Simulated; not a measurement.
# BAs: a single-point run

Aim: a sound single-point run of BAs. The structure is shown as the input types it. The cell is built on a prototype (rocksalt) and needn't be the phase found in nature.

Method: density functional or hybrid calculation with the settings of its input, plane waves (as first typed).

6 further runs of the same task are left out: 1 for a known fault of the program, 5 that didn't finish.

## Step 1: The starting structure

It takes space group Fm-3m (No. 225, cubic). The conventional cell has a = 4.611 Å, b = 4.611 Å, c = 4.611 Å, α = 90.00°, β = 90.00°, γ = 90.00°. Around B (site symmetry m-3m) lie 6 As at 2.31 Å. As (site symmetry m-3m) is surrounded by 6 B at 2.31 Å.

Coordinates:

```xyz
2
Lattice="0.0000 2.3053 2.3053 2.3053 0.0000 2.3053 2.3053 2.3053 0.0000" Properties=species:S:1:pos:R:3 pbc="T T T"
B     0.0000    0.0000    0.0000
As    2.3053    2.3053    2.3053
```

## Step 2: Input and run

Contents of input.yaml:

```yaml
crystal:
  lattice:
    - [0.0, 2.3052873216, 2.3052873216]
    - [2.3052873216, 0.0, 2.3052873216]
    - [2.3052873216, 2.3052873216, 0.0]
  atoms:
    - { symbol: B, position: [0.0, 0.0, 0.0] }
    - { symbol: As, position: [0.5, 0.5, 0.5] }
kpoints:
  mp_grid: { grid: [4, 4, 4] }
hamiltonian:
  xc: hse06
scf:
  occupations: { method: fermi_dirac, width: 0.02 }
  n_extra_bands: 4
  exx: { max_outer_iter: 2 }
output:
  forces: true
  stress: true
  eigenvalues: true
```

Launch:

```console
> dft run input.yaml --threads 4 --pin off --max-ram 3686MiB --backend cpu --events-out ev --progress --plain --runs-dir out
```

What happens when this is run?

The program finished normally, with warnings (filled band counts differ across k points, stress exchange threshold loose, stress scf threshold loose). Its log warns: «output.stress: scf.convergence.dr2_threshold = 1e-7 eV (the SCF's general default) is looser than the 2e-10 eV advised for a printed stress (1e-10 eV for each atom of the ...»

In the input, scf.exx.max_outer_iter is 2. The risk: too low a cap on iterations. It still converged here, which does not make the setting sound.

Run again and compare: delete scf.exx.max_outer_iter (the default then holds).

Run times: of two timed runs behind this (inputs of 2 atoms), the shorter needed 11 s of wall time and the longer 12 s, on 4 threads (processor not recorded). Of these: HSE06 single point, 11 s. The program was a development build.
